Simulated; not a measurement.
The calculation used an electronic-structure code, DFT PBE, scalar-relativistic, plane waves, PAW. Each cell gets a short relaxation within its symmetry: 420 eV, a coarse mesh through Γ, smearing of 0.15 eV, at most 16 steps to 0.08 eV/Å and 0.8 GPa. No spin polarisation. Energies are free energies per atom, good to about 0.1 eV/atom between metallic cells, end volumes are rough, and groups of ends are read at 0.1 Å.

Two unrelaxed guesses for RbPd4N3:

A.

```yaml
crystal:
  lattice:
    - [-2.89403, 2.89403, 4.35672]
    - [2.89403, -2.89403, 4.35672]
    - [2.89403, 2.89403, -4.35672]
  atoms:
    - { symbol: Rb, position: [0.50000, 0.50000, 0.00000] }
    - { symbol: Pd, position: [0.77994, 0.77994, 0.00000] }
    - { symbol: Pd, position: [0.22006, 0.22006, 0.00000] }
    - { symbol: Pd, position: [0.50000, 0.00000, 0.50000] }
    - { symbol: Pd, position: [0.00000, 0.50000, 0.50000] }
    - { symbol: N, position: [0.00000, 0.00000, 0.00000] }
    - { symbol: N, position: [0.75000, 0.25000, 0.50000] }
    - { symbol: N, position: [0.25000, 0.75000, 0.50000] }
```

B.

```yaml
crystal:
  lattice:
    - [4.98022, 0.00000, 0.00000]
    - [0.00000, 4.98022, 0.00000]
    - [0.00000, 0.00000, 4.98022]
  atoms:
    - { symbol: Rb, position: [0.00000, 0.00000, 0.00000] }
    - { symbol: Pd, position: [0.25268, 0.74732, 0.74732] }
    - { symbol: Pd, position: [0.74732, 0.74732, 0.25268] }
    - { symbol: Pd, position: [0.74732, 0.25268, 0.74732] }
    - { symbol: Pd, position: [0.25268, 0.25268, 0.25268] }
    - { symbol: N, position: [0.00000, 0.50000, 0.50000] }
    - { symbol: N, position: [0.50000, 0.50000, 0.00000] }
    - { symbol: N, position: [0.50000, 0.00000, 0.50000] }
```

Question: Does the order of the two change on relaxation?

Answer: As given, A is lower by 0.23 eV/atom. Relaxed, B is lower by 0.68 eV/atom, so the order turns round. A goes from I4/mmm at 18.2 Å³/atom to I4/mmm at 15.2 Å³/atom and gains 0.11 eV/atom. B goes from P-43m at 15.4 Å³/atom to P-43m at 17.1 Å³/atom and gains 1.02 eV/atom. The closest pair in A goes from Pd–N at 1.92 Å to Pd–N at 1.88 Å. The closest pair in B goes from Pd–N at 2.15 Å to Pd–N at 2.11 Å. At the end: counting N atoms around Pd and Rb (those within 1.25 times the shortest such distance or 1.15 times the sum of covalent radii; a plus sign parts nearer from farther groups; the shortest distance is added where it is long for a bond; a slash parts the counts of unlike sites), A has Rb 12 from 3.5 Å, Pd 1/2+2 and B has Rb 12 from 3.6 Å, Pd 3. The lowest end among all the guesses of this search lies 0.22 eV/atom under the better of the two.

Cost: two of the runs behind this (PBE cell relaxation; inputs of 8 atoms) took 16 s of wall time each, on one thread of Intel Xeon 6975P-C (Granite Rapids). Launch command: `dft run input.yaml --threads 1 --pin off --max-ram 2560MiB --backend cpu --events-out ev --progress --plain --runs-dir out`. The hosts were shared with other jobs. The program was a development build.
